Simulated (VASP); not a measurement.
Runs of VASP 6.6.1 on Bi2Se3. The cell holds a slab with vacuum, 5 atoms: a = 4.144 Å, b = 4.144 Å, c = 39.978 Å, α = 90.00°, β = 90.00°, γ = 120.00°. 

```tsv
cell	k mesh	smearing	further INCAR settings	gap on the mesh (eV)	largest force (eV/Å)
P-3m1, 118.89 Å³/atom	6 × 6 × 1	gaussian 0.1 eV	ALGO = Fast; EDIFF = 1e-06; NBANDS = 32	0.96	0.02
P-3m1, 117.79 Å³/atom	9 × 9 × 1	gaussian 0.02 eV	ALGO = Fast; EDIFF = 1e-06; NBANDS = 32	0.95	0.01
P-3m1, 118.89 Å³/atom	9 × 9 × 1	gaussian 0.02 eV	ALGO = Fast; EDIFF = 1e-07; NBANDS = 32	0.89	(a)
P-3m1, 117.79 Å³/atom	9 × 9 × 1	gaussian 0.02 eV	ALGO = Fast; EDIFF = 1e-07; NBANDS = 32	0.95	0.01
```

Alike in all rows: task single point; level PBE+D3(BJ); potentials or basis VASP PAW PBE potentials, release 64 (Se, Bi_d); no spin polarisation; cutoff (eV) 520.

Question: Fill in the values left out.

Answer: (a) 0.04.

Caveats: spin-orbit coupling is left out, which as a rule narrows the gap of such compounds by several tenths of an eV.

A k mesh can miss the band edges, and the runs leave out spin-orbit coupling on Bi, Se.

Cost: 4 timed runs behind this (PBE+D3(BJ) single point; inputs of 5 atoms) took 3.5 to 5.1 min of wall time each, on one MPI rank of Intel Xeon Platinum 8488C (Sapphire Rapids). Launch command: `mpirun -np 1 vasp_std > vasp.out`. The hosts were shared with other jobs, which can slow a run.
